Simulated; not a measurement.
# Al3BAs4 (ordering on zincblende) by several functionals

All numbers come from an electronic-structure code. No magnetic order. The prototype was imposed, so other structures may be more stable.

The cell is Al3BAs4 as one 8-atom ordering (P-43m) on the zincblende lattice; cell and atoms were relaxed with r2SCAN. The symmetry is P-43m (No. 215, cubic); conventional cell a = 5.468 Å, 20.44 Å³ an atom. B is surrounded by 4 As at 2.17 Å; As is surrounded by 1 B at 2.17 Å and 3 Al at 2.44 Å; Al is surrounded by 4 As at 2.44 Å.

```cif
data_structure
_symmetry_space_group_name_H-M 'P-43m'
_symmetry_Int_Tables_number 215
_cell_length_a 5.4679
_cell_length_b 5.4679
_cell_length_c 5.4679
_cell_angle_alpha 90.000
_cell_angle_beta 90.000
_cell_angle_gamma 90.000
_cell_volume 163.48
loop_
_atom_site_label
_atom_site_type_symbol
_atom_site_symmetry_multiplicity
_atom_site_Wyckoff_symbol
_atom_site_fract_x
_atom_site_fract_y
_atom_site_fract_z
_atom_site_occupancy
B1 B 1 a 0.00000 0.00000 0.00000 1
As1 As 4 e 0.22863 0.22863 0.22863 1
Al1 Al 3 c 0.50000 0.50000 0.00000 1
```

Relaxed lattice by functional, symmetry kept:

| functional | k mesh | a (Å) | volume (Å³/atom) |
| --- | --- | --- | --- |
| PBE | 4×4×4 | 5.509 | 20.90 |
| r2SCAN | 4×4×4 | 5.468 | 20.44 |

Band edges at fixed r2SCAN geometry:

| level | k mesh | gap (eV) | kind | edges | least direct gap (eV) | rough cost |
| --- | --- | --- | --- | --- | --- | --- |
| PBE | 6×6×6 | 0.58 | indirect | Γ → R | 1.15 | 15 core-seconds |
| PBE+SOC | 6×6×6 | 0.48 | indirect | Γ → R | 1.06 | 50 core-seconds |
| r2SCAN | 6×6×6 | 0.83 | indirect | Γ → R | 1.43 | 16 core-seconds |
| HSE06 | 4×4×4 | 1.23 | indirect | Γ → R | 1.84 | 2.9 core-minutes |
| PBE0 | 4×4×4 | 1.86 | indirect | Γ → R | 2.48 | 3 core-minutes |

PBE, PBE+SOC: smearing of 0.02 eV; the others have fixed occupations.
Wave cutoffs: 420 eV, 500 eV (r2SCAN).
Costs come from shared machines and give only the order; PBE's includes the band path. The runs had 4 threads of INTEL(R) XEON(R) PLATINUM 8581C CPU @ 2.30GHz (Emerald Rapids), on a shared host.

The HSE06 gap is indirect, 1.23 eV (Γ to R), below the direct gap of 1.84 eV at Γ. Spin-orbit coupling changes the PBE gap by -0.095 eV, to 0.48 eV; at Γ the threefold valence level splits into a fourfold and a twofold level 0.29 eV apart, the fourfold one on top.

r2SCAN covers 39 % of the step from PBE to HSE06, while HSE06 needs about 11 times r2SCAN's rough cost (on a coarser mesh). Spin-orbit coupling moves the least or the direct gap by up to 0.09 eV, so it is at the margin where a tenth of an eV counts. All these functionals give a gap of the same kind, indirect.

r2SCAN (ground state on 4×4×4): ε∞: 9.39 in all directions. Born charges, averaged over directions: B +1.42, As -1.87, Al +2.02 e.

Only the levels marked +SOC include spin-orbit coupling.
